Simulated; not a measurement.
# LaCuSeO (distorted structure): how the settings move a single-point run

How sensitive is a single-point run of LaCuSeO (distorted structure) to its settings? A reference run comes first, then three runs with altered input.

Method: reference: DFT r2SCAN+U, plane waves, PAW, scalar-relativistic, collinear spin.

1 further run of the same task is left out (it didn't finish).

## (1) The starting structure

It takes space group P1 (No. 1, triclinic). The conventional cell has a = 3.916 Å, b = 4.060 Å, c = 9.186 Å, α = 89.40°, β = 88.37°, γ = 89.06°. Around Cu (site symmetry 1) lie 4 Se at 2.14 to 2.74 Å and 2 Cu at 2.72 to 2.73 Å. Cu (site symmetry 1) is surrounded by 4 Se at 2.32 to 2.69 Å. La (site symmetry 1) has 3 O at 2.23 to 2.50 Å as nearest neighbours. La (site symmetry 1) is surrounded by 4 O at 2.19 to 2.58 Å. Around Se (site symmetry 1) lie 4 Cu at 2.14 to 2.74 Å. Around Se (site symmetry 1) lie 4 Cu at 2.54 to 2.73 Å. O (site symmetry 1) has 3 La at 2.19 to 2.27 Å as nearest neighbours. O (site symmetry 1) is surrounded by 4 La at 2.27 to 2.58 Å.

Structure file:

```xyz
8
Lattice="3.9154 0.0324 0.0580 0.0324 4.0594 0.0216 0.1255 0.0467 9.1848" Properties=species:S:1:pos:R:3 pbc="T T T"
Cu    1.1409    2.8507    4.6659
Cu    3.1089    0.9796    4.6125
La    1.1032    0.7287    1.2686
La    2.9865    3.2061    7.9179
Se    1.2513    1.1757    5.9903
Se    2.9993    2.9600    2.9333
O     0.9673    3.2319    8.9544
O     3.0658    1.3544    9.2268
```

## (2) The reference run

input.yaml

```yaml
crystal:
  lattice:
    - [3.915448, 0.032413, 0.058027]
    - [0.032413, 4.059426, 0.021599]
    - [0.125518, 0.046721, 9.18479]
  atoms:
    - { symbol: Cu, position: [0.269456, 0.694288, 0.504672] }
    - { symbol: Cu, position: [0.776195, 0.229392, 0.496741] }
    - { symbol: La, position: [0.27593, 0.175732, 0.135958] }
    - { symbol: La, position: [0.728922, 0.774117, 0.855645] }
    - { symbol: Se, position: [0.29643, 0.279788, 0.649665] }
    - { symbol: Se, position: [0.750023, 0.719584, 0.312937] }
    - { symbol: O, position: [0.209411, 0.783282, 0.971753] }
    - { symbol: O, position: [0.748352, 0.316162, 0.9991] }
kpoints:
  mp_grid: { grid: [5, 5, 2], shift: [0.5, 0.0, 0.0] }
magnetization:
  spin_polarized: true
scf:
  occupations: { method: fermi_dirac }
hamiltonian:
  pseudopotentials: { kind: paw }
  xc: r2scan
  hubbard: { projectors: atomic, sites: [{ species: Cu, l: d, u_eff: 3.91 }] }
basis:
  ecutwfc: 500
output:
  forces: true
  stress: true
  eigenvalues: true
  write_density: true
  write_potential: true
  elf: true
  volumetric_format: npy
```

Run with:

```console
dft run input.yaml --threads 1 --pin off --max-ram 2560MiB --backend cpu --events-out ev --progress --plain --runs-dir out
```

## (3) Changing settings: xc_grid 3

Edit input.yaml of step 2 so:

```diff
@@ -26,2 +26,3 @@
   ecutwfc: 500
+  xc_grid: 3
 output:
@@ -30,5 +31 @@
   eigenvalues: true
-  write_density: true
-  write_potential: true
-  elf: true
-  volumetric_format: npy
```

## (4) Changed: dispersion d3bjatm

Edit input.yaml of step 2 so:

```diff
@@ -24,2 +24,3 @@
   hubbard: { projectors: atomic, sites: [{ species: Cu, l: d, u_eff: 3.91 }] }
+  dispersion: d3bjatm
 basis:
@@ -30,5 +31 @@
   eigenvalues: true
-  write_density: true
-  write_potential: true
-  elf: true
-  volumetric_format: npy
```

## (5) Changing settings: eigensolver.kind davidson, hubbard.sites [{species: La, l: f, u_eff: 1.0}], hubbard.double_counting amf, ecutwfc 450 eV, basis.precision f64, projectors left out

Edit input.yaml of step 2 so:

```diff
@@ -20,2 +20,3 @@
   occupations: { method: fermi_dirac }
+  eigensolver: { kind: davidson }
 hamiltonian:
@@ -23,5 +24,6 @@
   xc: r2scan
-  hubbard: { projectors: atomic, sites: [{ species: Cu, l: d, u_eff: 3.91 }] }
+  hubbard: { sites: [{ species: La, l: f, u_eff: 1.0 }], double_counting: amf }
 basis:
-  ecutwfc: 500
+  ecutwfc: "450 eV"
+  precision: f64
 output:
```

What does the calculation give? Wanted: for each run, ending; energy change; pressure; gap; force.

As calculated:

```tsv
run	ending	energy change	pressure (GPa)	gap (eV)	force (eV/Å)	cycles	time
reference	converged	0	5.4	2.48	2.77	14	58 s
1: xc_grid 3	converged	0.0 meV/atom	5.4	2.48	2.77	14	47 s
2: dispersion d3bjatm	converged	-148.8 meV/atom (offset of the dispersion model)	4.3	2.48	2.76	14	48 s
3: eigensolver.kind davidson, hubbard.sites [{species: La, l: f, u_eff: 1.0}], hubbard.double_counting amf, ecutwfc 450 eV, basis.precision f64, projectors left out	converged	-46.7 meV/atom (U changed: no physical gain or loss)	4.9	2.17	2.59	15	82 s
```

Times don't compare one to one where runs were asked for different outputs or read a saved state (see the inputs); cycles may leave out searches for a lower state.

Residual by cycle in the longest SCF loop of each run; runs are numbered as in the table. The quantity is the density residual dr2, in eV.

```tsv
cycle	reference	run 1	run 2	run 3
1	4.48	4.48	4.48	3.95
2	1.58	1.58	1.58	1.67
4	0.492	0.492	0.492	0.344
5	0.211	0.211	0.211	0.27
6	0.101	0.101	0.101	0.229
7	0.0612	0.0612	0.0612	0.471
9	3.6e-4	3.6e-4	3.6e-4	0.0074
10	1.7e-4	1.7e-4	1.7e-4	0.00107
11	1.6e-5	1.6e-5	1.6e-5	1.1e-4
12	2.9e-6	2.9e-6	2.9e-6	1.9e-5
14	5.1e-8	5.1e-8	5.1e-8	2.2e-7
15	-	-	-	6.8e-8
```

«xc_grid 3» leaves the energy as it was. Run 3 ran under the cutoff that the potentials recommend, as the log warns, so basis error is mixed into its values. A changed U is a change of model: its shifts are not errors of convergence. The gap of the reference lacks spin-orbit coupling, though the cell holds La.

The reference has limits of its own: the cell is far from equilibrium (5 GPa, forces up to 2.8 eV/Å), so its values aren't those of the relaxed material; the structure is made up and not relaxed.

Timing: 5 timed runs behind this (inputs of 8 atoms; 1 unconverged or failed) lasted 28 to 82 s of wall time each (median 48 s), on one thread of Intel Xeon 6975P-C (Granite Rapids). The hosts were shared, so the times are rough. The program was a development build.
